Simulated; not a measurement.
**SnSb: settings compared**

Run with:

```bash
dft run input.yaml --threads 1 --pin off --max-ram 2560MiB --backend cpu --events-out ev --progress --plain --runs-dir out
```

The input file (plane waves):

```yaml
crystal:
  lattice:
    - [0.0, 3.099194, 3.099194]
    - [3.099194, 0.0, 3.099194]
    - [3.099194, 3.099194, 0.0]
  atoms:
    - { symbol: Sn, position: [0.0, 0.0, 0.0] }
    - { symbol: Sb, position: [0.5, 0.5, 0.5] }
  symmetry: { tolerance: 0.0003 }
kpoints:
  mp_grid: { grid: [5, 5, 5], shift: [0, 0, 0] }
magnetization:
  spin_polarized: false
scf:
  occupations: { method: fermi_dirac }
hamiltonian:
  pseudopotentials: { kind: paw }
  xc: r2scan
basis:
  ecutwfc: 500
output:
  forces: true
  stress: true
  eigenvalues: true
```

Origin of the cell: a known structure type with other elements, at an estimated volume, so it need not be a known compound.

The smearing width isn't typed, so it takes its default of 0.1 eV.

Output of this run (shortened):

```
Pseudopotentials: kind: paw
Pseudopotential: Sn, paw, valence charge 14, recommended cutoff 500 eV (meta_gga), Sn.paw
Pseudopotential: Sb, paw, valence charge 15, recommended cutoff 500 eV (meta_gga), Sb.paw
Functional definition: r2SCAN
  exchange = r2scan_x(k0 = k0, k1 = k1, a1 = a1)
  correlation = r2scan_c
Crystal: 2 atoms, lattice volume = 59.536 Å³
Basis set: ecut = 500 eV, 1459 PW (Γ), exchange–correlation on 128×128×128 points (64 copies of the dense FFT grid, shifted against one another)
Bands: 19, of which v1, the nominal top of the filled ones, is band 15 counted from 1 (14 counted from 0)
Symmetry: 48 space group operations
Space group: Fm-3m (ITA 225), of the structure as read, at distance tolerance 1.2e-3 Å
[… 7 lines left out …]
Initial density: superposition of atomic densities (neutral atoms: chi_scale 0, normalization atom), corrected by the library's trained network
Functional: x = r2scan, c = r2scan; τ floored in thin density (d = 2e-4 eV/Å³)
SCF iter   1: F=—  HF=-12537.692311 eV  Δρ=5.11e-3  dr2=6.07e-3  dr2_τ=8.75e-4
SCF iter   2: F=—  HF=-12537.704217 eV  Δρ=2.72e-3  dr2=1.97e-3  dr2_τ=3.77e-5
SCF iter   3: F=—  HF=-12537.704432 eV  Δρ=5.55e-4  dr2=9.73e-5  dr2_τ=5.62e-6
SCF iter   4: F=—  HF=-12537.704440 eV  Δρ=1.10e-4  dr2=8.13e-6  dr2_τ=1.46e-7
SCF iter   5: F=—  HF=-12537.704444 eV  Δρ=3.69e-5  dr2=1.22e-6  dr2_τ=1.62e-8
SCF iter   6: F=-12537.704444 eV  HF=-12537.704444 eV  Δρ=7.40e-6  dr2=4.55e-8  dr2_τ=4.20e-10
SCF 1 converged in 6 iterations: F = -12537.704444 eV  dr2 = 4.55e-8
SCF converged after 6 iterations
Free energy (F): -12537.704444 eV
Harris-Foulkes:  -12537.704444 eV  (|F-HF|=9.86e-9)
Internal energy: -12537.671491 eV  (E = F + TS)
E sigma→0 (E₀):  -12537.687967 eV
Entropy (-TS):   -0.032954 eV (-16.477 meV/atom)
Fermi energy:    9.470795 eV
--- Per-component energies (eV) ---
  E_band       = -286.372869
  E_kinetic    = 391.359668
  E_local      = -2504.085535  (includes V_loc(G=0)·N_el)
  E_nonlocal   = 330.444861
  E_hartree    = 1279.879445
  E_xc         = -501.372234
  E_vxc        = -206.266029  (∫ρ·V_xc dr)
  E_paw        = -8761.423872  (= ΣΔE_a)
  E_vpaw       = -871.065067  (= ΣTr[D̂ρ^β])
  E_aug_tail   = -0.000001  (compensation charges beyond the density's cutoff)
  E_vtau       = 13.474941  (kinetic-family band-sum trace: ∫τ·v_τ [+ j·A + Jᵃ·Aᵃ] dr)
  E_ewald      = -2773.715179
  E_core_change = 1.241357  (= ΣΔE_core)
  E_smearing   = -0.032954  (= −TS)
  Σ components = -12537.704444   (vs F -12537.704444, Δ=0.00e0)
--- Forces (eV/Å), atoms counted from 1 ---
  atom   1  Sn    -0.000000     0.000000    -0.000000
  atom   2  Sb     0.000000    -0.000000     0.000000
  max |Σ_I F_I| component: 0.0 eV/Å
--- Stress (GPa, compression-positive) ---
       -1.673660      -0.000000      -0.000000
       -0.000000      -1.673660      -0.000000
       -0.000000       0.000000      -1.673660
  P = ⅓ Tr σ = -1.6737 GPa (-16.737 kbar)
```

The same input was run again with these changes:

1. `scf.mixing.algorithm` default → anderson; `scf.mixing.beta` default → 0.05; `scf.mixing.ndim` default → 4
2. `scf.occupations.method` fermi_dirac → gaussian; `scf.occupations.width` default → 0.1; `hamiltonian.xc` r2scan → rpbe; `scf.algorithm` default → density_mixing
3. `scf.mixing.preconditioner` default → ldos
4. `hamiltonian.pseudopotentials` { kind: paw } → { kind: paw, source: jth }; `magnetization` { spin_polarized: false } → { spin_polarized: true } (starts: flip); typed moments: none

```json
{"run": "base", "end": "converged", "SCF iterations": "6", "P (GPa)": "-1.67", "max force component (eV/Å)": "0.000", "moment (μB)": "–", "ΔE(σ→0) (meV/atom)": "0"}
{"run": "1", "end": "converged", "SCF iterations": "20", "P (GPa)": "-1.67", "max force component (eV/Å)": "0.000", "moment (μB)": "–", "ΔE(σ→0) (meV/atom)": "0.00"}
{"run": "2", "end": "converged", "SCF iterations": "6", "P (GPa)": "0.92", "max force component (eV/Å)": "0.000", "moment (μB)": "–", "ΔE(σ→0) (meV/atom)": "–"}
{"run": "3", "end": "converged", "SCF iterations": "6", "P (GPa)": "-1.67", "max force component (eV/Å)": "0.000", "moment (μB)": "–", "ΔE(σ→0) (meV/atom)": "0.00"}
{"run": "4", "end": "converged", "SCF iterations": "9", "P (GPa)": "-1.57", "max force component (eV/Å)": "0.000", "moment (μB)": "0.00", "ΔE(σ→0) (meV/atom)": "–"}
```

Energies are compared only where functional, datasets, charge and starting cell are the same.

Caveats of the base run: no moments, though an odd count or open d shells may carry them; no spin-orbit coupling, though heavy elements are present; the k mesh is coarse if the cell is a metal.

Run 2: forces of this functional can be a tenth off on datasets made under PBE.
Run 4: spin is on but no moment was typed; the cutoff lies below the datasets' advice.

Time of the base run: 1.6 s on 1 thread of Intel(R) Xeon(R) 6975P-C (Granite Rapids), with other jobs on the host, peak memory 0.47 GiB, from the program's own first density.
